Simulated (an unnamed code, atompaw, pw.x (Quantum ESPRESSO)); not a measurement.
## germanium: does the PAW (atompaw) potential hold in the solid?

```
Element                 : germanium (Ge)
Generator               : atompaw 4.2.0.5
Type                    : PAW
Functional              : PBE
Relativity              : scalar-relativistic
Frozen core             : [Ar] 3d10
Valence charge          : 4
Reference configuration : 4s1.5 4p2.5
Partial waves           : 4s (bound): rc 1.85 bohr; 4s channel at 0.15 Ry: rc 2.70 bohr; 4p (bound): rc 2.70 bohr; 4p channel at 3.4 Ry: rc 2.50 bohr; 4d channel at 0.15 Ry: rc 2.70 bohr
Local potential         : bessel scheme, radius 1.85 bohr
Core correction         : smooth core density matched at 2.35 bohr
Augmentation charge     : sinc compensation charge, radius 2.05 bohr; PAW radius 2.70 bohr; waves and projectors: custom rrkj gramschmidtortho
```

Crystal test: diamond Ge in pw.x 7.5, no spin, 8³ k-points, Fermi–Dirac smearing 0.01 Ry, cutoffs 40/400 Ry. The lattice is a test structure that the element need not adopt, and mesh and smearing are coarse.

pw.x input:

```
&control
  calculation='scf', prefix='x', pseudo_dir='./', outdir='./tmp', tstress=.true., disk_io='low'
/
&system
  ibrav=0, nat=2, ntyp=1, ecutwfc=40, ecutrho=400, nbnd=11,
  occupations='smearing', smearing='fd', degauss=0.01
/
&electrons
  conv_thr=1e-09, mixing_beta=0.4, electron_maxstep=70
/
ATOMIC_SPECIES
Ge 1.0 Ge.UPF
CELL_PARAMETERS angstrom
  0.00000000 2.88253474 2.88253474
  2.88253474 0.00000000 2.88253474
  2.88253474 2.88253474 0.00000000
ATOMIC_POSITIONS crystal
Ge 0.0000 0.0000 0.0000
Ge 0.2500 0.2500 0.2500
K_POINTS automatic
8 8 8 0 0 0
```

```bash
pw.x < Ge.scf.in > Ge.scf.out
```

Question: How does the run end?

Answer: It converges; the pressure is 0.38 GPa against 0.00 GPa from all-electron LAPW. The largest radius (2.70 bohr) exceeds half the bond length (2.36 bohr), so the spheres overlap, which is one possible source of error among others. The log shows:

```
     iteration #  2     ecut=    40.00 Ry     beta= 0.40
     negative rho (up, down):  2.420E-03 0.000E+00
     total energy              =    -328.29109277 Ry
     estimated scf accuracy    <       0.01210699 Ry
     iteration #  3     ecut=    40.00 Ry     beta= 0.40
     negative rho (up, down):  2.921E-03 0.000E+00
     total energy              =    -328.29260720 Ry
     estimated scf accuracy    <       0.00025484 Ry
     iteration #  4     ecut=    40.00 Ry     beta= 0.40
     negative rho (up, down):  3.038E-03 0.000E+00
     total energy              =    -328.29275195 Ry
     estimated scf accuracy    <       0.00000218 Ry
     iteration #  5     ecut=    40.00 Ry     beta= 0.40
     negative rho (up, down):  3.258E-03 0.000E+00
     total energy              =    -328.29275362 Ry
     estimated scf accuracy    <       0.00000082 Ry
     iteration #  6     ecut=    40.00 Ry     beta= 0.40
     negative rho (up, down):  3.215E-03 0.000E+00
     total energy              =    -328.29275397 Ry
     estimated scf accuracy    <       0.00000020 Ry
     iteration #  7     ecut=    40.00 Ry     beta= 0.40
     negative rho (up, down):  3.239E-03 0.000E+00
     total energy              =    -328.29275402 Ry
     estimated scf accuracy    <          1.1E-09 Ry
     iteration #  8     ecut=    40.00 Ry     beta= 0.40
     negative rho (up, down):  3.238E-03 0.000E+00
     the Fermi energy is     5.2814 ev
!    total energy              =    -328.29275403 Ry
     estimated scf accuracy    <          6.7E-10 Ry
     smearing contrib. (-TS)   =      -0.00079539 Ry
     The total energy is F=E-TS. E is the sum of the following terms:
     one-electron contribution =       5.13004819 Ry
     hartree contribution      =       1.18543961 Ry
     xc contribution           =      -5.50326061 Ry
     ewald contribution        =     -15.82257851 Ry
     one-center paw contrib.   =    -313.28160732 Ry
     convergence has been achieved in   8 iterations
     negative rho (up, down):  3.238E-03 0.000E+00
          total   stress  (Ry/bohr**3)                   (kbar)     P=        3.84
```

Run time: one of the runs behind this, made with atompaw, took 13 s on one thread of Intel Xeon Platinum 8259CL. The command was `atompaw < Ge.input > Ge.log`. The host was shared, so the time is rough.
